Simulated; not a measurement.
**rocksalt-structured GdSe**

Method: PBE+U (U_eff = 6 eV on Gd 4f), scalar-relativistic; collinear spin; PAW, 420 eV, Γ-centred 8×8×4 mesh, 0.05 eV Gaussian smearing. The datasets are the program's generated set soft_2.

```yaml
crystal:
  lattice:
    - [0.00000, 2.92256, 2.92256]
    - [2.92256, 0.00000, 2.92256]
    - [5.84512, 5.84512, 0.00000]
  atoms:
    - { symbol: Gd, position: [0.50000, 0.50000, 0.25000] }
    - { symbol: Se, position: [0.00000, 0.00000, 0.00000] }
    - { symbol: Gd, position: [0.50000, 0.50000, 0.75000] }
    - { symbol: Se, position: [0.00000, 0.00000, 0.50000] }
```

The start was a prototype's sites filled with these elements; the Crystallography Open Database holds the compound in this structure.

Magnetic state: antiferromagnetic, site spin moments Gd 7.13, -7.13 μB.

The cell is relaxed to zero pressure at this level.

The cell has space group Fm-3m (read at 0.01 Å). In it the stress is 0.00, 0.00, 0.00, 0.03, 0.03, -0.03 GPa and the largest force component 0.000 eV/Å. Each change below starts from this cell, without further relaxation. Stress is in GPa, positive in compression, in the order xx, yy, zz, yz, xz, xy; energies are counted from the cell above and are free energies with the smearing's entropy, which match forces and stress in a metal.

What happens when atom 4 (Se) is moved by 0.08 Å along y?

The energy changes by 21.8 meV per cell, and the force on it along the shift is -0.548 eV/Å (−F/u = 6.85 eV/Å²). Stress: -0.01, 0.33, -0.01, 0.01, 0.02, -0.01.
```tsv
atom	Fx (eV/Å)	Fy	Fz
Gd1	-0.004	0.209	0.004
Se2	0.012	0.050	-0.012
Gd3	0.000	0.289	0.000
Se4	-0.009	-0.548	0.009
```
In a harmonic crystal the energy would rise by −½F·u = ½ × 6.85 × 0.08² eV = 21.9 meV, which matches.

What stress follows from an engineering strain of 1 % in xx, atoms carried along?

-1.78, -0.19, -0.19, 0.02, 0.02, -0.02 GPa; the energy changes by 5.7 meV per cell.
The change of the stress over the strain gives a clamped-atom stiffness of about 178 GPa for this component, a secant value that lies under the elastic constant in tension and over it in compression, by several per cent for each per cent of strain.
In a harmonic crystal the energy would rise by V(½Cε² − σ₀ε), with σ₀ the stress of the unstrained cell, = 5.5 meV, which matches.

For elements this heavy, spin–orbit coupling would shift levels and gaps; it isn't included here. The run wasn't fully tested for a lower electronic state. Site moments are of spin, integrated over atomic spheres. The relaxed cell is 4 % larger in volume than the cell of this structure in the Crystallography Open Database (24.02 Å³/atom, 1963).

Run times: 3 timed runs behind this (inputs of 4 atoms) needed 52 s to 1.9 min of wall time each, on 2 threads of Arm Neoverse N1. Launch command: `dft run input.yaml --threads 2 --pin off --max-ram 3072MiB --backend cpu --events-out ev --progress --plain --runs-dir out`. The hosts were shared, and the program was a development build.
